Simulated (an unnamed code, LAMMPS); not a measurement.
**Which site? B in place of Si in regrown after partial melting: SiC with 20 % Si on C sites, (111) (192 atoms)**

Aim: make B in place of Si at several sites of regrown after partial melting: SiC with 20 % Si on C sites, (111) (192 atoms), relax each, and compare their energies.

Main program and level: unnamed code; Kohn-Sham DFT, PBE, PAW (set soft_2), plane waves.

**1. The structure**

The cell holds 192 atoms: 115 Si and 77 C. Its edges and angles: a = 12.332 Å, b = 10.680 Å, c = 16.362 Å, α = 90.0°, β = 90.0°, γ = 90.0°. It derives from SiC (zincblende SiC). A 2 x 1 x 2 block of zincblende SiC (a = 4.36 Å), 20 % of C replaced at random by Si with its (111) planes normal to z; the lower 50 % held fixed, the rest melted at 5000 K for 10 ps and cooled to 500 K at 100 K/ps with the Erhart-Albe potential (Erhart and Albe, Phys. Rev. B 71, 035211 (2005)); then all atoms free for 10 ps at 500 K, the cell's length along z at zero stress. Minimised at fixed cell. Regions: crystal, 96 atoms (59 Si and 37 C); remelted part, 96 atoms (56 Si and 40 C).

What the set-up can't give: The network of bonds at the start is that of the classical potential that made the cell, and needn't be the one that DFT or experiment would give. Only the Γ point is sampled, in a cell whose shortest periodic width is 11 Å.

**2. Single point at the start**

The forces at the start show how far the geometry lies from a minimum of this functional.

input.yaml reads:

```yaml
crystal:
  lattice:
    - [12.33194, 0.0, 0.0]
    - [0.0, 10.67978, 0.0]
    - [0.0, 0.0, 16.36197]
  atoms:
    - { symbol: Si, position: [0.99689, 0.07792, 0.9854] }
    - { symbol: Si, position: [0.99556, 0.08289, 0.12374] }
    - { symbol: Si, position: [0.38061, 0.00047, 0.1809] }
    - { symbol: C, position: [0.36667, 0.99283, 0.30077] }
    - { symbol: Si, position: [0.11066, 0.97164, 0.19396] }
    - { symbol: C, position: [0.11722, 0.99488, 0.31039] }
    - { symbol: Si, position: [0.99577, 0.26701, 0.1812] }
    - { symbol: C, position: [0.9988, 0.25026, 0.30165] }
    - { symbol: Si, position: [0.2403, 0.57863, 0.00483] }
    - { symbol: C, position: [0.24061, 0.58325, 0.1256] }
    - { symbol: Si, position: [0.11573, 0.50558, 0.16837] }
    - { symbol: C, position: [0.11929, 0.50345, 0.29303] }
    - { symbol: Si, position: [0.355, 0.4957, 0.17556] }
    - { symbol: C, position: [0.36521, 0.5057, 0.29211] }
    - { symbol: Si, position: [0.24429, 0.74672, 0.16645] }
    - { symbol: C, position: [0.24067, 0.75422, 0.28933] }
    - { symbol: Si, position: [0.23568, 0.26102, 0.14783] }
    - { symbol: Si, position: [0.24153, 0.24518, 0.28303] }
    - { symbol: Si, position: [0.11494, 0.15969, 0.3518] }
    - { symbol: C, position: [0.11981, 0.16612, 0.46887] }
    - { symbol: Si, position: [0.36542, 0.14612, 0.35318] }
    - { symbol: C, position: [0.36225, 0.16467, 0.46648] }
    - { symbol: Si, position: [0.24373, 0.42751, 0.33879] }
    - { symbol: C, position: [0.23759, 0.40951, 0.45687] }
    - { symbol: Si, position: [0.99308, 0.74341, 0.14333] }
    - { symbol: Si, position: [0.99308, 0.75716, 0.28023] }
    - { symbol: Si, position: [0.36837, 0.67449, 0.31339] }
    - { symbol: Si, position: [0.36811, 0.67223, 0.44999] }
    - { symbol: Si, position: [0.12713, 0.66728, 0.33999] }
    - { symbol: C, position: [0.10999, 0.66924, 0.46139] }
    - { symbol: Si, position: [0.9912, 0.92407, 0.35434] }
    - { symbol: C, position: [0.99404, 0.91446, 0.47124] }
    [... 154 atom lines left out ...]
    - { symbol: Si, position: [0.62097, 0.84042, 0.48617] }
    - { symbol: Si, position: [0.62364, 0.82054, 0.62] }
    - { symbol: Si, position: [0.87228, 0.82793, 0.512] }
    - { symbol: C, position: [0.87559, 0.82959, 0.63264] }
    - { symbol: Si, position: [0.76171, 0.07313, 0.50689] }
    - { symbol: C, position: [0.75269, 0.08233, 0.62069] }
kpoints:
  mp_grid: { grid: [1, 1, 1] }
hamiltonian:
  xc: pbe
scf:
  occupations: { method: fermi_dirac, width: 0.025 }
output:
  forces: true
```

Launch:

```
$ dft run input.yaml --threads 4 --pin off --max-ram 8192MiB --backend cpu --events-out ev --progress --plain --runs-dir out
```

Numbers of over 12 decimals in the logs are rounded to 6 here.

Log:

```text
Engine: dft, aarch64-unknown-linux-gnu
Pseudopotentials: kind: paw
Pseudopotential: Si, paw, valence charge 4, recommended cutoff 420 eV (normal), Si.paw
Pseudopotential: C, paw, valence charge 4, recommended cutoff 420 eV (normal), C.paw
[... 5 lines on functional and potentials left out ...]
Crystal: 192 atoms, lattice volume = 2154.911 Å³
Basis set: ecut = 420 eV, 42209 PW (Γ), exchange–correlation on 180×144×240 points (8 copies of the dense FFT grid, shifted against one another)
Bands: 576, of which v1, the nominal top of the filled ones, is band 384 counted from 1 (383 counted from 0)
Symmetry: 1 space group operations
Space group: P1 (ITA 1), of the structure as read, at distance tolerance 1.3e-4 Å
k-points: 1
[... 5 lines on functional and potentials left out ...]
Initial density: superposition of atomic densities (neutral atoms: chi_scale 0, normalization atom), corrected by the library's trained network
Initial wavefunctions: pseudopotential atomic-orbital guess
Functional: x = pbe(κ = 0.804, μ = 0.219515), c = pbe(β = 0.066725)
SCF iter   1: F=—  HF=-92403.351572 eV  |F-HF|=—  |Δ(HF+E_count)|=         —  Δρ=5.98e-3  dr2=3.42e0  ethr=1.77e-3  ⟨swp⟩=6.0  Hψ=2687  notcnv=0  defer=90
preconditioner: auto → Resta (q_TF=auto, 2.297 Å⁻¹)  ε∞=5.1  [insulator: Δε(μ)=0.057 eV  Ē_g=10.918 eV  σ=0.025 eV  W_gap=0.51  n_scr=432 (ndim 8)  ℏωp=22.2 eV  f_vac=0.000  D(μ)=35.75/eV (n_scr^D=198)  ε∞_Penn≈5.1]
SCF iter   2: F=—  HF=-92402.981763 eV  |F-HF|=—  |Δ(HF+E_count)|=   3.70e-1  Δρ=2.71e-3  dr2=4.24e-1  ethr=4.46e-4  ⟨swp⟩=2.0  Hψ=664  notcnv=0  defer=150
preconditioner: auto → Kerker (q_TF=auto, 2.297 Å⁻¹)  [metal: Δε(μ)=0.047 eV  Ē_g=10.915 eV  σ=0.025 eV  W_gap=0.43  n_scr=432 (ndim 8)  ℏωp=22.2 eV  f_vac=0.000  D(μ)=44.97/eV (n_scr^D=270)]
SCF iter   3: F=—  HF=-92402.933116 eV  |F-HF|=—  |Δ(HF+E_count)|=   4.86e-2  Δρ=1.63e-3  dr2=4.83e-1  ethr=5.53e-5  ⟨swp⟩=2.0  Hψ=503  notcnv=0  defer=180
SCF iter   4: F=—  HF=-92402.934122 eV  |F-HF|=—  |Δ(HF+E_count)|=   1.01e-3  Δρ=1.66e-3  dr2=2.84e-1  ethr=5.53e-5  ⟨swp⟩=2.0  Hψ=413  notcnv=0  defer=180
SCF iter   5: F=—  HF=-92402.924158 eV  |F-HF|=—  |Δ(HF+E_count)|=   9.96e-3  Δρ=1.12e-3  dr2=1.65e-1  ethr=3.70e-5  ⟨swp⟩=1.0  Hψ=396  notcnv=0  defer=180
SCF iter   6: F=—  HF=-92402.915849 eV  |F-HF|=—  |Δ(HF+E_count)|=   8.31e-3  Δρ=4.17e-4  dr2=2.03e-2  ethr=2.14e-5  ⟨swp⟩=1.0  Hψ=396  notcnv=0  defer=180
SCF iter   7: F=—  HF=-92402.914666 eV  |F-HF|=—  |Δ(HF+E_count)|=   1.18e-3  Δρ=5.26e-5  dr2=6.80e-4  ethr=2.64e-6  ⟨swp⟩=1.0  Hψ=396  notcnv=0  defer=180
SCF iter   8: F=—  HF=-92402.914705 eV  |F-HF|=—  |Δ(HF+E_count)|=   3.83e-5  Δρ=2.31e-5  dr2=1.59e-4  ethr=8.85e-8  ⟨swp⟩=2.0  Hψ=402  notcnv=0  defer=180
SCF iter   9: F=—  HF=-92402.914718 eV  |F-HF|=—  |Δ(HF+E_count)|=   1.36e-5  Δρ=2.91e-5  dr2=1.68e-4  ethr=2.07e-8  ⟨swp⟩=2.0  Hψ=399  notcnv=0  defer=180
SCF iter  10: F=—  HF=-92402.914706 eV  |F-HF|=—  |Δ(HF+E_count)|=   1.25e-5  Δρ=4.33e-6  dr2=5.98e-6  ethr=2.07e-8  ⟨swp⟩=1.0  Hψ=396  notcnv=0  defer=180
SCF iter  11: F=—  HF=-92402.915869 eV  |F-HF|=—  |Δ(HF+E_count)|=   1.16e-3  Δρ=4.45e-6  dr2=1.21e-6  ethr=7.79e-10  ⟨swp⟩=2.0  Hψ=961  notcnv=0  defer=180
SCF iter  12: F=—  HF=-92402.915869 eV  |F-HF|=—  |Δ(HF+E_count)|=   4.59e-8  Δρ=1.06e-6  dr2=1.31e-7  ethr=1.57e-10  ⟨swp⟩=3.0  Hψ=694  notcnv=0  defer=180
SCF iter  13: F=-92402.915869 eV  HF=-92402.915869 eV  |F-HF|=3.03e-8  |Δ(HF+E_count)|=   1.42e-8  Δρ=7.09e-7  dr2=3.62e-8  ethr=1.30e-11  ⟨swp⟩=3.0  Hψ=1268  notcnv=0
SCF 1 converged in 13 iterations: F = -92402.915869 eV  dr2 = 3.62e-8
  greatest PAW one-centre occupation: 0.691 electrons in one spin orbital (limit 2), on the Si atom at site 55 (counted from 0), in its partial waves of l = 0
SCF converged after 13 iterations
Free energy (F): -92402.915869 eV
Harris-Foulkes:  -92402.915869 eV  (|F-HF|=3.03e-8)
Internal energy: -92402.819005 eV  (E = F + TS)
E sigma→0 (E₀):  -92402.867437 eV
Entropy (-TS):   -0.096863 eV (-0.504 meV/atom)
Fermi energy:    10.445627 eV
--- Per-component energies (eV) ---
  E_band       = 2794.676772
  E_kinetic    = 12136.229166
  E_local      = -9531.595774  (includes V_loc(G=0)·N_el)
  E_nonlocal   = 5060.361590
  E_hartree    = 3111.549885
  E_xc         = -10287.664345
  E_vxc        = -10284.889217  (∫ρ·V_xc dr)
  E_paw        = -66627.513560  (= ΣΔE_a)
  E_vpaw       = -808.527464  (= ΣTr[D̂ρ^β])
  E_aug_tail   = 0.001243  (compensation charges beyond the density's cutoff)
  E_ewald      = -26264.187210
  E_smearing   = -0.096863  (= −TS)
  E_closure    = -0.000000  (closes the sum)
  Σ components = -92402.915869   (vs F -92402.915869, Δ=0.00e0)
--- Forces (eV/Å), atoms counted from 1 ---
  atom   1  Si    -0.51577328     0.18263454     0.26637265
  atom   2  Si     0.20426034     0.20410754     0.01634478
  atom   3  Si    -0.02027161    -0.81245384    -0.39124464
  atom   4  C      0.33374180    -0.56484679    -0.12851042
  atom   5  Si     0.38365378    -0.81466333     0.36082909
  atom   6  C      0.16772786     0.20110361     0.20069194
  atom   7  Si    -0.25198860     0.07689019    -0.61366326
  atom   8  C      0.00092104     0.68381305     0.04038139
  atom   9  Si     0.01466549     0.32453606    -0.33974556
  atom  10  C     -0.26493741    -0.03356142     0.31884190
  atom  11  Si     0.27751952    -0.49391971    -0.24310252
  atom  12  C      0.02887561    -0.11910684    -0.02161435
  atom  13  Si    -0.23454187    -0.98450880    -0.62676711
  atom  14  C     -0.48538328    -0.11243498    -0.41652740
[...]
atom 191  Si     0.61832262     0.04730609     0.10608793
  atom 192  C      0.58247689     0.37495750    -0.52119289
  max |Σ_I F_I| component: 3.95e-5 eV/Å
```

It took 38 s on 4 threads of Arm Neoverse V2, shared host; peak memory 3.3 GiB; 2.5 min of CPU time.

The column dr2 measures how far the density is from self-consistency, as an energy; F and HF (Harris–Foulkes) agree once it is small.

The r.m.s. force at the start is 0.58 eV/Å.

**3. Relaxation**

The atoms are relaxed in the fixed cell, aiming at the force tolerance of the input.

input.yaml reads:

```yaml
crystal:
  lattice:
    - [12.33194, 0.0, 0.0]
    - [0.0, 10.67978, 0.0]
    - [0.0, 0.0, 16.36197]
  atoms:
    [... the 192 atom lines of step 2 ...]
kpoints:
  mp_grid: { grid: [1, 1, 1] }
hamiltonian:
  xc: pbe
scf:
  occupations: { method: fermi_dirac, width: 0.025 }
output:
  forces: true
relax:
  f_tol: 0.05
  max_steps: 120
```

Log:

```text
[...]
Crystal: 192 atoms, lattice volume = 2154.911 Å³
Basis set: ecut = 420 eV, 42209 PW (Γ), exchange–correlation on 180×144×240 points (8 copies of the dense FFT grid, shifted against one another)
Bands: 576, of which v1, the nominal top of the filled ones, is band 384 counted from 1 (383 counted from 0)
Symmetry: 1 space group operations
[...]
k-points: 1
[...]
SCF iter   1: F=—  HF=-92403.351571 eV  |F-HF|=—  |Δ(HF+E_count)|=         —  Δρ=5.98e-3  dr2=3.42e0  ethr=1.77e-3  ⟨swp⟩=6.0  Hψ=2687  notcnv=0  defer=90
[...]
SCF iter  10: F=-92402.915863 eV  HF=-92402.915869 eV  |F-HF|=5.91e-6  |Δ(HF+E_count)|=   6.19e-6  Δρ=4.52e-6  dr2=6.18e-6  ethr=8.14e-9  ⟨swp⟩=2.0  Hψ=1266  notcnv=0
SCF 1 converged in 10 iterations: F = -92402.915863 eV  dr2 = 6.18e-6
[...]
relax step   1: F+E_penalty+E_count = -92402.91586310 eV  Δ(F+E_penalty+E_count) = +0.000e0 eV  max|allowed force component| = 2.945e0 eV/Å  Δτ_max = 0.0000 Å  (10 SCF iters, dr2 threshold 6.25e-5 eV, accepted)
[...]
relax step   2: F+E_penalty+E_count = -92407.46773559 eV  Δ(F+E_penalty+E_count) = -4.552e0 eV  max|allowed force component| = 9.458e-1 eV/Å  Δτ_max = 0.1258 Å  (6 SCF iters, dr2 threshold 1.00e-4 eV, accepted)
[...]
relax step   3: F+E_penalty+E_count = -92408.64470757 eV  Δ(F+E_penalty+E_count) = -1.177e0 eV  max|allowed force component| = 5.683e-1 eV/Å  Δτ_max = 0.2000 Å  (6 SCF iters, dr2 threshold 5.59e-5 eV, accepted)
relax step   4: F+E_penalty+E_count = -92408.78473933 eV  Δ(F+E_penalty+E_count) = -1.400e-1 eV  max|allowed force component| = 5.337e-1 eV/Å  Δτ_max = 0.2000 Å  (6 SCF iters, dr2 threshold 3.33e-5 eV, accepted)
relax step   5: F+E_penalty+E_count = -92408.95537295 eV  Δ(F+E_penalty+E_count) = -1.706e-1 eV  max|allowed force component| = 2.043e-1 eV/Å  Δτ_max = 0.2000 Å  (6 SCF iters, dr2 threshold 1.00e-4 eV, accepted)
relax step   6: F+E_penalty+E_count = -92408.98657025 eV  Δ(F+E_penalty+E_count) = -3.120e-2 eV  max|allowed force component| = 8.134e-2 eV/Å  Δτ_max = 0.0246 Å  (6 SCF iters, dr2 threshold 6.12e-6 eV, accepted)
relax step   7: F+E_penalty+E_count = -92408.99484162 eV  Δ(F+E_penalty+E_count) = -8.271e-3 eV  max|allowed force component| = 7.947e-2 eV/Å  Δτ_max = 0.0288 Å  (6 SCF iters, accepted)
relax step   8: F+E_penalty+E_count = -92409.00271626 eV  Δ(F+E_penalty+E_count) = -7.875e-3 eV  max|allowed force component| = 5.322e-2 eV/Å  Δτ_max = 0.0788 Å  (7 SCF iters, accepted)
relax step   9: F+E_penalty+E_count = -92409.00530752 eV  Δ(F+E_penalty+E_count) = -2.591e-3 eV  max|allowed force component| = 5.618e-2 eV/Å  Δτ_max = 0.0330 Å  (6 SCF iters, accepted)
[...]
relax step  10: F+E_penalty+E_count = -92409.00705641 eV  Δ(F+E_penalty+E_count) = -1.749e-3 eV  max|allowed force component| = 4.391e-2 eV/Å  Δτ_max = 0.0374 Å  (6 SCF iters, accepted)
SCF converged after 6 iterations
Free energy (F): -92409.007056 eV
[...]
Internal energy: -92408.997548 eV  (E = F + TS)
E sigma→0 (E₀):  -92409.002302 eV
Entropy (-TS):   -0.009509 eV (-0.050 meV/atom)
Fermi energy:    10.561556 eV
[...]
--- Forces (eV/Å), atoms counted from 1 ---
  atom   1  Si    -0.00316897     0.00197985     0.00324091
  atom   2  Si    -0.00597910    -0.02522117    -0.00614221
  atom   3  Si    -0.01455743     0.00226014    -0.00819800
  atom   4  C     -0.00135600     0.01081101     0.00118345
  atom   5  Si    -0.00069053    -0.00304473     0.00154086
  atom   6  C     -0.00289563     0.00390784     0.00277629
  atom   7  Si    -0.00602634     0.01506108     0.00590307
  atom   8  C     -0.00269078    -0.00582866     0.00673448
  atom   9  Si     0.00141957    -0.00096314    -0.00035122
  atom  10  C      0.00282170     0.00140524    -0.00137680
  atom  11  Si    -0.00049096     0.00228556     0.00399564
  atom  12  C      0.01163369    -0.00278566     0.00418971
  atom  13  Si     0.00388712    -0.00120777    -0.00866649
  atom  14  C     -0.00291817     0.01374457     0.02587351
[...]
atom 191  Si     0.00880704    -0.00200152    -0.00093886
  atom 192  C     -0.00058966    -0.00151917     0.00143071
  max |Σ_I F_I| component: 1.60e-5 eV/Å
--- Relaxed structure (10 steps of the walk, 10 accepted, 0 SCFs on fresh bases) ---
  F+E_penalty+E_count = -92409.00705641 eV   max|allowed force component| = 4.391e-2 eV/Å
  atoms:
    - { symbol: Si, position: [0.995917, 0.075888, 0.988582] }
    - { symbol: Si, position: [1.001943, 0.079793, 0.127041] }
    - { symbol: Si, position: [0.377599, -0.00265668, 0.178149] }
    - { symbol: C, position: [0.367475, 0.986702, 0.297582] }
[...]
- { symbol: C, position: [0.759275, 0.088086, 0.619353] }
```

It took 4.7 min on 4 threads; peak memory 3.3 GiB.

The relaxation converged after 10 steps, 6.09 eV below its start, with a largest force component of 0.044 eV/Å.

**4. Single point at the relaxed geometry**

The electronic structure is read at the final geometry, in a run of its own.

input.yaml reads:

```yaml
crystal:
  lattice:
    - [12.33194, 0.0, 0.0]
    - [0.0, 10.67978, 0.0]
    - [0.0, 0.0, 16.36197]
  atoms:
    - { symbol: Si, position: [0.99592, 0.07589, 0.98858] }
    - { symbol: Si, position: [0.00194, 0.07979, 0.12704] }
    - { symbol: Si, position: [0.3776, 0.99734, 0.17815] }
    - { symbol: C, position: [0.36748, 0.9867, 0.29758] }
    - { symbol: Si, position: [0.11395, 0.95893, 0.19542] }
    - { symbol: C, position: [0.11464, 0.99181, 0.31056] }
    [... 180 atom lines left out ...]
    - { symbol: Si, position: [0.62164, 0.83486, 0.49108] }
    - { symbol: Si, position: [0.62366, 0.83532, 0.62783] }
    - { symbol: Si, position: [0.87266, 0.82967, 0.50977] }
    - { symbol: C, position: [0.87641, 0.83136, 0.63089] }
    - { symbol: Si, position: [0.76817, 0.07065, 0.50607] }
    - { symbol: C, position: [0.75928, 0.08809, 0.61935] }
kpoints:
  mp_grid: { grid: [1, 1, 1] }
hamiltonian:
  xc: pbe
scf:
  occupations: { method: fermi_dirac, width: 0.025 }
output:
  forces: true
  stress: true
  populations: true
  dos:
    method: { smearing: { sigma: 0.08 } }
    de: 0.1
    projected: { site_lists: { C: [C], Si: [Si] } }
  eigenvalues: true
  write_density: true
  write_potential: true
  volumetric_format: npy
```

Log:

```text
[...]
Crystal: 192 atoms, lattice volume = 2154.911 Å³
Basis set: ecut = 420 eV, 42209 PW (Γ), exchange–correlation on 180×144×240 points (8 copies of the dense FFT grid, shifted against one another)
Bands: 576, of which v1, the nominal top of the filled ones, is band 384 counted from 1 (383 counted from 0)
Symmetry: 1 space group operations
[...]
k-points: 1
[...]
SCF iter   1: F=—  HF=-92409.296245 eV  |F-HF|=—  |Δ(HF+E_count)|=         —  Δρ=5.32e-3  dr2=1.43e0  ethr=1.77e-3  ⟨swp⟩=6.0  Hψ=2691  notcnv=0  defer=91
[...]
SCF iter   8: F=-92409.007046 eV  HF=-92409.007046 eV  |F-HF|=4.51e-10  |Δ(HF+E_count)|=   3.68e-8  Δρ=4.37e-7  dr2=5.25e-9  ethr=1.30e-11  ⟨swp⟩=18.0  Hψ=4801  notcnv=0
SCF 1 converged in 8 iterations: F = -92409.007046 eV  dr2 = 5.25e-9
[...]
SCF converged after 8 iterations
Free energy (F): -92409.007046 eV
[...]
Internal energy: -92408.997528 eV  (E = F + TS)
E sigma→0 (E₀):  -92409.002287 eV
Entropy (-TS):   -0.009519 eV (-0.050 meV/atom)
Fermi energy:    10.561543 eV
[...]
--- Forces (eV/Å), atoms counted from 1 ---
  atom   1  Si    -0.00435181     0.00144761     0.00368627
  atom   2  Si    -0.00516223    -0.02554981    -0.00545918
  atom   3  Si    -0.01431787     0.00247792    -0.00894712
  atom   4  C     -0.00358274     0.01162129     0.00138526
  atom   5  Si    -0.00159757    -0.00293408     0.00045574
  atom   6  C     -0.00228076     0.00337942     0.00213529
  atom   7  Si    -0.00532080     0.01509496     0.00582701
  atom   8  C     -0.00256042    -0.00587241     0.00720154
  atom   9  Si    -0.00048826    -0.00136358     0.00012969
  atom  10  C      0.00191042     0.00220377    -0.00029546
  atom  11  Si     0.00007435     0.00163918     0.00264675
  atom  12  C      0.01358255    -0.00305658     0.00608932
  atom  13  Si     0.00367995    -0.00155357    -0.00922301
  atom  14  C     -0.00215573     0.01469730     0.02483735
[...]
atom 191  Si     0.00771038    -0.00329848    -0.00011037
  atom 192  C     -0.00140508    -0.00259474     0.00115450
  max |Σ_I F_I| component: 7.26e-5 eV/Å
--- Stress (GPa, compression-positive) ---
       21.987441       0.368515      -0.029219
        0.368515      20.890530       0.105253
       -0.029219       0.105253      -3.371848
  P = ⅓ Tr σ = 13.1687 GPa (131.687 kbar)
--- Band table (eV) ---
[...]
--- Löwdin populations: 192 sites ---
  site symbol       q [e]
     0     Si      3.1699
     1     Si      4.0994
     2     Si      3.1980
[...]
191      C      4.9422
  spilling = 0.011568 (of n_electrons = 768.000000)
```

Wall time 66 s (4 threads); peak memory 3.3 GiB.

Read from the output:

| Item | Value |
| --- | --- |
| free energy | -92409.0070 eV |
| free energy per atom | -481.2969 eV/atom |
| SCF cycles | 8 |
| pressure | 13.17 GPa |
| r.m.s. force component | 0.0061 eV/Å |
| longest force | 0.04455 eV/Å |
| Fermi energy | 10.56 eV |
| gap (highest filled to lowest empty level) | 0.2008 eV |
| spilling of the projection | 0.01157 |

(Continued in part 2 of 2.)

[Logs are printed without paths, hosts, clocks, repeated set-up lines and the standing remarks that a program may print on its own settings, such as how far it seeks lower states.]

[Hosts, paths, dates, database ids (printed as entryN), source tags and the programs' standing remarks are cut or masked in the printed files.]
